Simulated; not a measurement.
# Mg3Zn2S5: balancing the decomposition

Level of theory: DFT PBE, scalar-relativistic, plane waves, PAW. All cells share a 420 eV cutoff and Γ-centred k meshes spaced at most about 0.3 Å⁻¹ (2π included). No spin polarisation.

Energies over the elements count from the elements' standard structures at the same level, with no fitted energy shifts.

All energies are static (0 K, no zero-point motion). The reference form of S is held partly by dispersion forces, which this level lacks.

A trial structure of Mg3Zn2S5 (reached from: Mg and Zn ordered on rock salt sites; relaxed: space group I4/mmm (No. 139), a = 3.664 Å, c = 25.919 Å) has a formation energy of -1.060 eV/atom. At its composition the lowest mixture among the elements and 17 reference phases computed alike (known compounds that weren't computed, and may change it: Mg21Zn25, Mg4Zn7) consists of these:

| phase | source | ΔE_f (eV/atom) |
| --- | --- | --- |
| MgS (Fm-3m) | textbook type | -1.444 |
| ZnS (F-43m) | COD | -0.822 |

Problem. Write the balanced decomposition and find its energy per atom, per formula unit and per mole of formula units.

Solution. Balancing Mg, Zn and S gives Mg3Zn2S5 → 3 MgS + 2 ZnS. The left side holds 10 atoms, and the products take 6/10 (MgS) and 4/10 (ZnS) of them. The mixture therefore lies at 6/10 × (-1.444) + 4/10 × (-0.822) = -1.195 eV/atom. The reaction energy is -1.195 − (-1.060) = -0.135 eV/atom. Times 10 atoms that is -1.350 eV per Mg3Zn2S5, and times 96.485 it is -130 kJ per mole of Mg3Zn2S5. Decomposition is downhill, so the trial structure is unstable against this mixture.
